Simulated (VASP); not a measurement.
# SrTe in VASP 6.6.1, single-point calculation

INCAR

```
LASPH = .TRUE.
NELM = 120
IBRION = -1
ISMEAR = -4
METAGGA = R2SCAN
EDIFF = 1E-7
ISIF = 2
SIGMA = 0.01
ENCUT = 520
LWAVE = .FALSE.
ALGO = Normal
PREC = Accurate
LREAL = .FALSE.
NSW = 0
NBANDS = 15
NELECT = 17
LCHARG = .FALSE.
```

KPOINTS

```
KPOINTS created by Atomic Simulation Environment
0
Gamma
6 6 6
0 0 0
```

POSCAR

```
Sr Te
 1.0000000000000000
    -0.0000000000000000    3.3527582035667987    3.3527582035667987
     3.3527582035667987   -0.0000000000000000    3.3527582035667987
     3.3527582035667987    3.3527582035667987    0.0000000000000000
 Sr  Te
   1   1
Cartesian
 -0.0000000000000000 -0.0000000000000000 -0.0000000000000000
  3.3527582035667987  3.3527582035667987  3.3527582035667987
```

The recommended PBE PAW datasets give the neutral cell 16 valence electrons.

Command

```
mpirun -np 1 vasp_std
```

**Question.** How does this run end, and what does it give?

**Answer.** It converged. Results: pressure 13.1 GPa.

OSZICAR

```
N       E                     dE             d eps       ncg     rms          rms(c)
DAV:   1     0.383055347032E+02    0.38306E+02   -0.73133E+03   480   0.979E+02
DAV:   2    -0.393753277350E+02   -0.77681E+02   -0.74176E+02   613   0.192E+02
DAV:   3    -0.437022056797E+02   -0.43269E+01   -0.42890E+01   792   0.381E+01
DAV:   4    -0.437947789451E+02   -0.92573E-01   -0.92365E-01   559   0.572E+00
DAV:   5    -0.437975066115E+02   -0.27277E-02   -0.27261E-02   756   0.771E-01    0.138E+01
DAV:   6    -0.390072365779E+02    0.47903E+01   -0.28263E+00   668   0.722E+00    0.801E+00
DAV:   7    -0.390239908072E+02   -0.16754E-01   -0.17999E-01   536   0.332E+00    0.305E+00
DAV:   8    -0.390317668304E+02   -0.77760E-02   -0.34084E-02   642   0.146E+00    0.594E-01
DAV:   9    -0.390316033437E+02    0.16349E-03   -0.33229E-03   509   0.315E-01    0.281E-01
DAV:  10    -0.390317920246E+02   -0.18868E-03   -0.35291E-04   613   0.119E-01    0.106E-01
DAV:  11    -0.390318418094E+02   -0.49785E-04   -0.59154E-05   574   0.559E-02    0.369E-02
DAV:  12    -0.390318535574E+02   -0.11748E-04   -0.27613E-05   606   0.371E-02    0.182E-02
DAV:  13    -0.390318544162E+02   -0.85876E-06   -0.20861E-06   550   0.910E-03    0.346E-03
DAV:  14    -0.390318547603E+02   -0.34414E-06   -0.99143E-07   578   0.626E-03    0.167E-03
DAV:  15    -0.390318546534E+02    0.10694E-06   -0.23961E-07   535   0.266E-03    0.116E-03
DAV:  16    -0.390318547190E+02   -0.65619E-07   -0.21065E-08   310   0.885E-04
   1 F= -.39031855E+02 E0= -.39031855E+02  d E =0.000000E+00
```

Standard output (part)

```
POSCAR found type information on POSCAR SrTe
 POSCAR found :  2 types and       2 ions
 LDA part: xc-table for (None), standard interpolation
 POSCAR, INCAR and KPOINTS ok, starting setup
 WAVECAR not read
 entering main loop
 the old and the new charge density differ
    0.138E+01
|     Tetrahedron method does not include variations of the Fermi             |
|     occupations, so forces and stress will be inaccurate. We suggest        |
|     using a different smearing scheme ISMEAR = 1 or 2 for metals in         |
|     relaxations.                                                            |
```

The cell is charged and sits in a uniform background.

On sound settings r²SCAN gives a gap of 2.14 eV on its mesh and a pressure of 0.1 GPa for the intended cell.

The VASP run behind this (2 atoms in its input) needed 66 s of wall time on one MPI rank of Intel Xeon Platinum 8488C. The host was shared with other jobs.
